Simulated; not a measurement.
Sr2TiGeO6 on the sites of the cubic perovskite structure (relaxed group P4/mmm) was relaxed with 3 functionals in a PAW code, cell and atoms free, the symmetry of the start kept (meshes: PBE 6×6×4, r2SCAN 6×6×4, PBEsol 6×6×4). Values at 0 K without nuclear motion; spin polarisation is off, and the phase may be a hypothetical one.

The r2SCAN result:
Space group P4/mmm (No. 123). a = 3.871 Å, b = 3.871 Å, c = 7.657 Å, α = 90.00°, β = 90.00°, γ = 90.00°

| atom | site | symmetry | x | y | z |
| --- | --- | --- | --- | --- | --- |
| Sr | 2g | 4mm | 0.0000 | 0.0000 | 0.7551 |
| Ge | 1c | 4/mmm | 0.5000 | 0.5000 | 0.0000 |
| O | 2f | mmm. | 0.0000 | 0.5000 | 0.0000 |
| O | 2h | 4mm | 0.5000 | 0.5000 | 0.7569 |
| Ti | 1d | 4/mmm | 0.5000 | 0.5000 | 0.5000 |
| O | 2e | mmm. | 0.0000 | 0.5000 | 0.5000 |

Space group P4/mmm (No. 123), tetragonal; conventional cell a = 3.871 Å, c = 7.657 Å, 11.47 Å³ an atom. Around Sr lie 12 O at 2.69–2.75 Å; around Ge lie 6 O at 1.86–1.94 Å; around O lie 2 Ge at 1.94 Å and 4 Sr at 2.69 Å; around O lie 1 Ge at 1.86 Å and 1 Ti at 1.97 Å and 4 Sr at 2.74 Å; around Ti lie 6 O at 1.94–1.97 Å; around O lie 2 Ti at 1.94 Å and 4 Sr at 2.75 Å.

Q: Order the functionals by the relaxed volume, smallest first.
A. PBE
B. PBEsol
C. r2SCAN

A: B (11.40 Å³/atom), C (11.47 Å³/atom), A (11.82 Å³/atom).

Q: What lattice does PBE give?

A: a = 3.911 Å, c = 7.731 Å; the volume differs by +3.0 % from r2SCAN's. Sr has 12 O at 2.72–2.78 Å; Ge has 6 O at 1.89–1.96 Å; O has 2 Ge at 1.96 Å and 4 Sr at 2.72 Å (further sites aren't listed).

Q: What lattice does PBEsol give?

A: a = 3.863 Å, c = 7.638 Å; the volume differs by -0.7 % from r2SCAN's. Sr has 12 O at 2.69–2.74 Å; Ge has 6 O at 1.86–1.93 Å; O has 2 Ge at 1.93 Å and 4 Sr at 2.69 Å (further sites aren't listed).

Q: Held at the r2SCAN cell, what mean stress does PBE find, and does its sign point to its own minimum?

A: Yes. PBE +5.41 GPa, and its relaxed volume is +3.0 % from r2SCAN's. Compression counts positive, so a positive stress asks for a larger cell.

Wall-clock times with 10 atoms in the input: PBE band structure, 9.2 s; PBEsol relaxation, 30 s; PBE relaxation, 32 s; r2SCAN relaxation, 48 s. They ran on 2 threads of AMD EPYC 7R13 (Zen 3). Launch command: `dft run input.yaml --threads 2 --pin off --max-ram 18432MiB --backend cpu --events-out ev --progress --plain --runs-dir out`. Each time covers all that its run computed. The hosts were shared, so the times are rough. The program was a development build.
